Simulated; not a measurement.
This Fe₂B structure is the end of a relaxation. The cell was found from a structure generator's guess, not taken from experiment.

These are results of DFT PBE, scalar-relativistic, plane waves, PAW, not measurements. Cutoff 420 eV, Γ-centred mesh, Gaussian smearing, collinear spin.

```
Fe B
1.0
     2.82041    0.00000    0.00000
    -1.41021    2.44255    0.00000
     0.00000    0.00000    4.32799
Fe B
2 1
Direct
  0.33333 0.66667 0.73385
  0.66667 0.33333 0.26615
  0.00000 0.00000 0.00000
```

The zero of energy is the elements' standard structures at the same level; no fitted shifts are applied.

(1) Find its symmetry and describe it.

(2) How far does it lie from the elements in energy?

(3) Is it a metal?

(4) Which magnetic moments does it keep?

(5) From what recipe could a structure generator have reached it?

## Answers

(1) P-3m1 (No. 164), the anti-cadmium iodide type. Conventional cell: a = 2.820 Å, c = 4.328 Å. Fe is surrounded by 3 B at 1.99 Å, 3 Fe at 2.60 Å and 9 Fe at 2.82 Å; B is surrounded by 6 Fe at 1.99 Å.

(2) −0.02 eV/atom. The formation energy is too near zero to say whether this cell lies below the elements.

(3) Yes, bands cross the Fermi level on the 18×18×10 mesh.

(4) 1.28 μB per atom net, the space between the atoms included; by site: Fe 1.9 (×2); B -0.1 μB.

(5) One such recipe: ordered superstructure of fcc (P-3m1, No. 164). Other recipes can lead to the same cell.

The last run used collinear spin, an 18×18×10 mesh (in the run's order of axes) for its 3-atom cell and Gaussian smearing of 0.10 eV. For metals, differences of a few meV/atom aren't resolved. Another magnetic order may lie lower. A structure relaxed within its symmetry needn't be a true minimum.

Wall-clock times with 3 atoms in the input, where recorded: PBE single point, 9.9 s; PBE cell relaxation (2 runs), 2.1 to 4.4 min each. They ran on one thread of Intel Xeon at 2.5 GHz (Skylake/Cascade Lake). Launch command: `dft run input.yaml --threads 1 --pin off --max-ram 2560MiB --backend cpu --events-out ev --progress --plain --runs-dir out`. The times give a sense of scale, and aren't a controlled comparison. The hosts were shared, so the times are rough. The program was a development build.
